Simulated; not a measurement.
All numbers below come from DFT PBE, scalar-relativistic, plane waves, PAW. Settings: cutoff 420 eV, Γ-centred meshes spaced at most about 0.3 Å⁻¹, and about 0.25 Å⁻¹ or finer for metals (2π included), Gaussian smearing. No spin polarisation.

These are static total energies at zero pressure.

Two relaxed structures of Li₃Hf₃Pb:

A.

```cif
data_structure
_symmetry_space_group_name_H-M 'P-1'
_symmetry_Int_Tables_number 2
_cell_length_a 5.3912
_cell_length_b 5.3941
_cell_length_c 6.1335
_cell_angle_alpha 66.652
_cell_angle_beta 68.816
_cell_angle_gamma 60.189
_cell_volume 139.03
loop_
_atom_site_label
_atom_site_type_symbol
_atom_site_symmetry_multiplicity
_atom_site_Wyckoff_symbol
_atom_site_fract_x
_atom_site_fract_y
_atom_site_fract_z
_atom_site_occupancy
Li1 Li 1 g 0.00000 0.50000 0.50000 1
Li2 Li 1 h 0.50000 0.50000 0.50000 1
Li3 Li 1 b 0.00000 0.00000 0.50000 1
Hf1 Hf 2 i 0.81995 0.84254 0.01457 1
Hf2 Hf 1 e 0.50000 0.50000 0.00000 1
Pb1 Pb 1 f 0.50000 0.00000 0.50000 1
```

B.

```cif
data_structure
_symmetry_space_group_name_H-M 'P1'
_symmetry_Int_Tables_number 1
_cell_length_a 5.5238
_cell_length_b 5.5898
_cell_length_c 5.8068
_cell_angle_alpha 62.297
_cell_angle_beta 62.700
_cell_angle_gamma 68.552
_cell_volume 138.39
loop_
_atom_site_label
_atom_site_type_symbol
_atom_site_symmetry_multiplicity
_atom_site_Wyckoff_symbol
_atom_site_fract_x
_atom_site_fract_y
_atom_site_fract_z
_atom_site_occupancy
Li1 Li 1 a 0.18173 0.22300 0.62735 1
Li2 Li 1 a 0.56302 0.96604 0.39861 1
Li3 Li 1 a 0.95090 0.84537 0.05333 1
Hf1 Hf 1 a 0.64584 0.33189 0.64384 1
Hf2 Hf 1 a 0.51516 0.61838 0.07140 1
Hf3 Hf 1 a 0.11230 0.27743 0.11031 1
Pb1 Pb 1 a 0.04545 0.75229 0.58076 1
```

Problem. Which is lower in energy, and by how much?

Solution. A is lower, by 73 meV/atom. A has space group P-1 (No. 2), 19.9 Å³/atom and no gap on its mesh; B has space group P1 (No. 1), 19.8 Å³/atom and no gap. Counting all near atoms (those within 1.25 times the shortest distance at each site; a plus sign parts nearer from farther groups; a slash parts the counts of unlike sites), A has Li 8/6+4, Hf 10/12, Pb 6+4 and B has Li 2/2+2/1+4, Hf 11/12/14, Pb 11. Even the lower one lies +0.16 eV/atom against the reference forms of the elements (uncorrected), so neither is stable at this level. In A, Li on its first site is surrounded by 4 Li at 2.70 Å, 2 Pb at 2.70 Å, 2 Hf at 3.03 Å and 2 Hf at 3.27 Å; Hf on a site of symmetry 1 is surrounded by 1 Li at 2.85 Å, 1 Li at 3.03 Å, 6 Hf at 3.03–3.26 Å, 1 Pb at 3.07 Å and 1 Li at 3.22 Å; Pb is surrounded by 6 Li at 2.70 Å and 4 Hf at 3.07–3.18 Å; 3 more sites not described. In B, Li on its first site is surrounded by 1 Li at 2.29 Å, 1 Li at 2.53 Å, 1 Pb at 2.68 Å, 3 Hf at 2.76–2.89 Å and 2 Hf at 3.06–3.10 Å; around Hf on its first site lie 2 Li at 2.76–2.89 Å, 2 Hf at 2.95–3.05 Å, 3 Li at 3.09–3.23 Å, 2 Hf at 3.23–3.25 Å, 2 Pb at 3.26–3.36 Å, 1 Li at 3.45 Å, 1 Pb at 3.57 Å and 1 Hf at 3.72 Å; around Pb lie 6 Li at 2.68–3.14 Å and 6 Hf at 2.94–3.36 Å; 4 more sites not described. Both come from invented guesses. The lowest form computed isn't among them: it has space group P6mm (No. 183), 19.5 Å³/atom and lies 53 meV/atom below the best shown.

Spin–orbit coupling, which can matter for Hf and Pb, is left out. Cells relaxed within their symmetry can be saddle points. Some candidate types were left out of the draw beforehand, so a known form may be missing.
